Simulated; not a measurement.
## Two states of NiF₂

```
Ni F
1.0
     4.61421    0.00000    0.00000
     0.00000    4.61421    0.00000
     0.00000    0.00000    3.25310
Ni F
2 4
Direct
  0.00000 0.00000 0.00000
  0.50000 0.50000 0.50000
  0.30100 0.30100 0.00000
  0.19900 0.80100 0.50000
  0.69900 0.69900 0.00000
  0.80100 0.19900 0.50000
```

Single point with PBE0. Cutoff 420 eV, PAW datasets, 4×4×6 Γ-centred k mesh, fermi-dirac filling (width 0.1 eV).

State A: Ni1 up, Ni2 down (collinear spin). State B: Ni1 up, Ni2 up (collinear spin).

Problem. Which state is lower, and how do they differ?

Solution. State A is lower by 4.6 meV an atom at zero smearing.

| state | free energy (meV/atom) | largest moment in a small sphere (μB) | net moment (μB/cell) | gap on mesh (eV) | pressure (GPa) | largest force (eV/Å) |
| --- | --- | --- | --- | --- | --- | --- |
| A | 0.0 | 1.75 | 0.00 | 6.81 | -3.8 | 0.35 |
| B | 4.6 | 1.76 | 4.00 | 6.34 | -3.6 | 0.37 |

Origin: a known structure type with other elements, at an estimated volume, so it need not be a known compound. Caveats: gaps of Fe, Co and Ni magnets come out low on these datasets; the exchange threshold is loose for a stress; the SCF threshold is loose for a stress.

Cost: of two timed runs behind this (inputs of 6 atoms), the shorter took 2.6 min of wall time and the longer 2.9 min, on 2 threads (processor not recorded). Launch command: `dft run input.yaml --threads 2 --pin off --max-ram 5120MiB --backend cpu --events-out ev --progress --plain --runs-dir out`. The program was a development build.
